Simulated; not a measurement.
Input

```yaml
crystal:
  lattice:
    - [-2.1201073932, 2.1200417444, 1.2127754861]
    - [2.1200417444, -2.1201073932, 1.2127754861]
    - [2.1203967051, 2.1203967051, -1.2128957221]
  atoms:
    - { symbol: Co, position: [0.9999945772, 5.4228e-06, 1.0] }
    - { symbol: Co, position: [0.7500054228, 0.2499945772, 0.5] }
hamiltonian:
  xc: r2scan
  pseudopotentials:
    kind: paw
    paw:
      Co: "pseudopotentials/Co.paw"
basis:
  ecutwfc: 500
  fft_grid_basis: typed
kpoints:
  mp_grid: { grid: [24, 24, 17], shift: [0, 0, 0] }
magnetization:
  spin_polarized: false
scf:
  occupations: { method: fermi_dirac, width: 0.1 }
output:
  write_density: true
  write_potential: true
  elf: true
  volumetric_format: npy
```

Terminal output

```
Engine: dft, x86_64-unknown-linux-gnu
Pseudopotentials: kind: paw
Pseudopotential: Co, paw, valence charge 17, recommended cutoff 500 eV (meta_gga) 
Functional definition: r2SCAN
  parameter k0 = 0.174
  parameter k1 = 0.065
  parameter a1 = 4.9479
  exchange = r2scan_x(k0 = k0, k1 = k1, a1 = a1)
  correlation = r2scan_c
Crystal: 2 atoms, lattice volume = 21.807 Å³
Basis set: ecut = 500 eV, 557 PW (Γ), exchange–correlation on 96×96×96 points (64 copies of the dense FFT grid, shifted against one another)
Bands: 21, of which v1, the nominal top of the filled ones, is band 17 counted from 1 (16 counted from 0)
Symmetry: 4 space group operations
Space group: C2/c (ITA 15), of the structure as read, at distance tolerance 2.8e-5 Å
k-points: 2557 of 9792
Non-local potential: Co, projectors of the file, l = 0: 3, l = 1: 2, l = 2: 3, l = 3: 1
PAW form: soft (Blöchl's): semilocal exchange-correlation on the pseudo side does not see the compensation charge
PAW frozen core: Co, regenerated for the run's functional (the file was generated under x = pbe(κ = 0.804, μ = 0.2195149727645171), c = pbe(β = 0.06672455060314922))
PAW one-centre angular grid: Co, 590 points (default); XC on 160 Gauss nodes
Initial density: superposition of atomic densities (neutral atoms: chi_scale 0, normalization atom), corrected by the library's trained network
Initial wavefunctions: pseudopotential atomic-orbital guess
Functional: x = r2scan, c = r2scan; τ floored in thin density (d = 2e-4 eV/Å³)
SCF iter   1: F=—  HF=-10260.907177 eV  |F-HF|=—  |Δ(HF+E_count)|=         —  Δρ=7.60e-3  dr2=2.97e-3  dr2_τ=5.70e-2  ethr=1.77e-3  ⟨swp⟩=4.8  Hψ=201630  notcnv=0
SCF iter   2: F=—  HF=-10261.018357 eV  |F-HF|=—  |Δ(HF+E_count)|=   1.11e-1  Δρ=1.28e-2  dr2=1.77e-2  dr2_τ=3.08e-4  ethr=8.72e-6  ⟨swp⟩=2.0  Hψ=127852  notcnv=0
SCF iter   3: F=—  HF=-10261.017799 eV  |F-HF|=—  |Δ(HF+E_count)|=   5.59e-4  Δρ=5.72e-3  dr2=3.36e-3  dr2_τ=1.37e-4  ethr=8.72e-6  ⟨swp⟩=2.0  Hψ=107370  notcnv=0
SCF iter   4: F=—  HF=-10261.018051 eV  |F-HF|=—  |Δ(HF+E_count)|=   2.53e-4  Δρ=5.14e-3  dr2=2.99e-3  dr2_τ=2.45e-5  ethr=8.72e-6  ⟨swp⟩=2.1  Hψ=72136  notcnv=0
SCF iter   5: F=—  HF=-10261.017571 eV  |F-HF|=—  |Δ(HF+E_count)|=   4.81e-4  Δρ=6.88e-4  dr2=4.67e-5  dr2_τ=1.91e-6  ethr=8.72e-6  ⟨swp⟩=2.0  Hψ=75287  notcnv=0
SCF iter   6: F=—  HF=-10261.017592 eV  |F-HF|=—  |Δ(HF+E_count)|=   2.20e-5  Δρ=6.54e-4  dr2=5.19e-5  dr2_τ=8.55e-7  ethr=1.37e-7  ⟨swp⟩=2.0  Hψ=88151  notcnv=0
SCF iter   7: F=—  HF=-10261.017585 eV  |F-HF|=—  |Δ(HF+E_count)|=   7.42e-6  Δρ=2.44e-4  dr2=7.28e-6  dr2_τ=1.38e-7  ethr=1.37e-7  ⟨swp⟩=2.3  Hψ=75265  notcnv=0
SCF iter   8: F=—  HF=-10261.017584 eV  |F-HF|=—  |Δ(HF+E_count)|=   1.05e-6  Δρ=7.62e-5  dr2=7.92e-7  dr2_τ=4.21e-9  ethr=2.14e-8  ⟨swp⟩=2.4  Hψ=76201  notcnv=0
SCF iter   9: F=—  HF=-10261.017584 eV  |F-HF|=—  |Δ(HF+E_count)|=   9.48e-8  Δρ=2.87e-5  dr2=1.15e-7  dr2_τ=6.50e-10  ethr=2.33e-9  ⟨swp⟩=2.0  Hψ=89075  notcnv=0
SCF iter  10: F=-10261.017584 eV  HF=-10261.017584 eV  |F-HF|=4.91e-11  |Δ(HF+E_count)|=   1.83e-8  Δρ=9.21e-7  dr2=5.86e-11  dr2_τ=1.57e-11  ethr=2.94e-10  ⟨swp⟩=3.2  Hψ=132245  notcnv=0
SCF 1 converged in 10 iterations: F = -10261.017584 eV  dr2 = 5.86e-11
SCF converged after 10 iterations
Free energy (F): -10261.017584 eV
Harris-Foulkes:  -10261.017584 eV  (|F-HF|=4.91e-11)
Internal energy: -10260.881542 eV  (E = F + TS)
E sigma→0 (E₀):  -10260.949563 eV
Entropy (-TS):   -0.136042 eV (-68.021 meV/atom)
Fermi energy:    18.343837 eV
--- Per-component energies (eV) ---
  E_band       = -536.993602
  E_kinetic    = 914.905055
  E_local      = -5813.610508  (includes V_loc(G=0)·N_el)
  E_nonlocal   = 917.893287
  E_hartree    = 2449.662079
  E_xc         = -315.298761
  E_vxc        = -459.952650  (∫ρ·V_xc dr)
  E_paw        = -3052.295112  (= ΣΔE_a)
  E_vpaw       = -1025.022640  (= ΣTr[D̂ρ^β])
  E_aug_tail   = 0.000070  (compensation charges beyond the density's cutoff)
  E_vtau       = 29.470241  (kinetic-family band-sum trace: ∫τ·v_τ [+ j·A + Jᵃ·Aᵃ] dr)
  E_ewald      = -5361.547238
  E_core_change = -0.590412  (= ΣΔE_core)
  E_smearing   = -0.136042  (= −TS)
  E_closure    = 0.000000  (closes the sum)
  Σ components = -10261.017584   (vs F -10261.017584, Δ=0.00e0)
--- Band table (eV; the first three rows and the last of 2557) ---
  k-point 0: bands = ["-80.1656", "-79.9959", "-42.1996", "-42.1994", "-41.7592", "-41.7476", "-41.7102", "-41.7102", "9.1324", "13.3812", "14.6882", "15.3790", "15.9177", "17.5921", "17.5922", "17.6744", "17.6744", "18.9577", "19.7005", "26.0147", "26.0196"]
  k-point 1: bands = ["-80.1641", "-79.9974", "-42.1960", "-42.1960", "-41.7660", "-41.7469", "-41.7149", "-41.7075", "9.1988", "13.4112", "14.7048", "15.3563", "15.8892", "17.5849", "17.6118", "17.6915", "17.6990", "18.9325", "19.6159", "25.5871", "26.1754"]
  k-point 2: bands = ["-80.1598", "-80.0016", "-42.1860", "-42.1852", "-41.7832", "-41.7450", "-41.7289", "-41.7025", "9.3965", "13.4970", "14.7548", "15.2947", "15.8123", "17.5570", "17.6642", "17.7408", "17.7627", "18.8597", "19.3938", "24.5543", "26.6153"]
  k-point 2556: bands = ["-80.0788", "-80.0788", "-42.2782", "-42.2782", "-41.7564", "-41.7564", "-41.6569", "-41.6569", "13.9785", "13.9785", "15.7336", "15.7337", "17.2144", "17.2145", "17.6099", "17.6101", "17.8853", "17.8854", "17.9180", "17.9180", "24.7527"]
```

Command:

```sh
dft run input.yaml --threads 1 --pin off --max-ram 3584MiB --backend cpu --events-out ev --progress --plain --runs-dir out
```

On 1 thread of Intel(R) Xeon(R) Platinum 8259CL CPU @ 2.50GHz (Skylake/Cascade Lake) (shared host) this took about 230 s of wall time and 230 s of CPU time.
